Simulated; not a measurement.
Structure search for Sn2GeO2

Computed with an electronic-structure code, DFT PBE, scalar-relativistic, plane waves, PAW. Settings: cutoff 420 eV, Γ-centred meshes spaced at most about 0.3 Å⁻¹, and about 0.25 Å⁻¹ or finer for metals (2π included), Gaussian smearing. No spin polarisation.

Formation energies are uncorrected and refer to the elements' standard structures at the same level (O₂ as a molecule). The references include grey tin.

All energies are static (0 K, no zero-point motion). Only the structures computed here compete, so a lower one can exist. The k mesh leaves some 4 meV/atom of noise in the energy of each metallic cell. No dispersion correction is applied, so the spacing and binding between layers, chains or molecules are poorly described (P-3m1 at 19.2 Å³/atom, P-6m2 at 19.0 Å³/atom), and this can change margins and order among such cells. The zero gap of I4/mmm, P-3m1 at 19.2 Å³/atom, C2, P-6m2 at 19.0 Å³/atom, P-3m1 at 17.5 Å³/atom and others may come from the functional, which often closes small gaps.

Invented guesses were relaxed alike, and ends that match in structure were merged. ΔE counts from the first row. Coordination counts O atoms around Ge and Sn (those within 1.25 times the shortest such distance or 1.15 times the sum of covalent radii, 1.27 where that leaves under three; a plus sign parts nearer from farther groups; the shortest distance is added where it exceeds 1.18 times the sum of covalent radii; a slash parts the counts of unlike sites). The ends were matched against large subsets of the Crystallography Open Database and the Materials Project, so a missing match doesn't prove that a structure is unreported.

| # | reached from | type and space group | atoms | Å³/atom | coordination | ΔE (meV/atom) | gap on mesh (eV) | in databases |
| --- | --- | --- | --- | --- | --- | --- | --- | --- |
| 1 | HoGe2Rh2 type (I4/mmm) | I4/mmm (No. 139) | 5 | 17.6 | Sn 4, Ge 8 from 3.7 Å | 0 | 0.00 | no match |
| 2 | random cell | P4mm (No. 99) | 5 | 18.8 | Sn 4/4 from 2.4 Å, Ge 4+4 from 3.3 Å | 2 | 0.00 | no match |
| 3 | a cell proposed by chemical analogy | P-3m1 (No. 164) | 5 | 19.2 | Sn 3 from 3.9 Å, Ge 6 | 5 | 0.00 | no match |
| 4 | random cell | C2 (No. 5) | 5 | 23.2 | Sn 2, Ge 2 | 55 | 0.00 | no match |
| 5 | random cell | P-6m2 (No. 187) | 5 | 19.0 | Sn 3, Ge 2 | 70 | 0.00 | no match |
| 6 | Sm2SO2 type (P-3m1) | P-3m1 (No. 164) | 5 | 17.5 | Sn 4, Ge 6 from 3.5 Å | 85 | 0.00 | no match |
| 7 | random cell | Cmmm (No. 65) | 5 | 17.7 | Sn 1+2, Ge 4 from 2.4 Å | 179 | 0.00 | no match |
| 8 | random cell | P-6m2 (No. 187) | 5 | 21.7 | Sn 6 from 2.9 Å/6 from 3.4 Å, Ge 6 from 2.9 Å | 1007 | 0.00 | no match |

The first two are tied within the noise. The first: Space group I4/mmm (No. 139), tetragonal, a = 3.693 Å, c = 12.879 Å. Sn has 4 O at 2.22 Å and 4 Ge at 3.28 Å; Ge has 8 Sn at 3.28 Å, 4 Ge at 3.69 Å and 8 O at 3.71 Å; O is surrounded by 4 Sn at 2.22 Å, 4 O at 2.61 Å, 4 O at 3.69 Å and 4 Ge at 3.71 Å. Its energy over the elements is −0.72 eV/atom. Whether it is stable depends on the other phases of the system, which aren't compared here. An observed structure of this formula, if there is one, may be missing.

```cif
data_structure
_symmetry_space_group_name_H-M 'I4/mmm'
_symmetry_Int_Tables_number 139
_cell_length_a 3.6928
_cell_length_b 3.6928
_cell_length_c 12.8788
_cell_angle_alpha 90.000
_cell_angle_beta 90.000
_cell_angle_gamma 90.000
_cell_volume 175.63
loop_
_atom_site_label
_atom_site_type_symbol
_atom_site_symmetry_multiplicity
_atom_site_Wyckoff_symbol
_atom_site_fract_x
_atom_site_fract_y
_atom_site_fract_z
_atom_site_occupancy
Sn1 Sn 4 e 0.50000 0.50000 0.15426 1
Ge1 Ge 2 a 0.00000 0.00000 0.00000 1
O1 O 4 d 0.50000 0.00000 0.25000 1
```

The second: Space group P4mm (No. 99), tetragonal, a = 3.843 Å, c = 6.357 Å. Sn on its first site is surrounded by 4 O at 2.14 Å and 1 Ge at 2.72 Å; Sn on its second site has 4 O at 2.43 Å and 4 Ge at 2.98 Å; Ge is surrounded by 1 Sn at 2.72 Å and 4 Sn at 2.98 Å; O is surrounded by 2 Sn at 2.14 Å, 2 Sn at 2.43 Å and 4 O at 2.72 Å. The shortest distance is 2.22 Å (Sn–O) in the first and 2.14 Å (Sn–O) in the second. Cells relaxed within their symmetry can be saddle points.

```cif
data_structure
_symmetry_space_group_name_H-M 'P 1'
_symmetry_Int_Tables_number 1
_cell_length_a 3.8430
_cell_length_b 3.8430
_cell_length_c 6.3572
_cell_angle_alpha 90.000
_cell_angle_beta 90.000
_cell_angle_gamma 90.000
_cell_volume 93.89
loop_
_atom_site_label
_atom_site_type_symbol
_atom_site_fract_x
_atom_site_fract_y
_atom_site_fract_z
_atom_site_occupancy
Sn1 Sn 0.50000 0.50000 0.80257 1
Sn2 Sn 0.00000 0.00000 0.42116 1
Ge1 Ge 0.50000 0.50000 0.23028 1
O1 O 0.50000 0.00000 0.65459 1
O2 O 0.00000 0.50000 0.65459 1
```
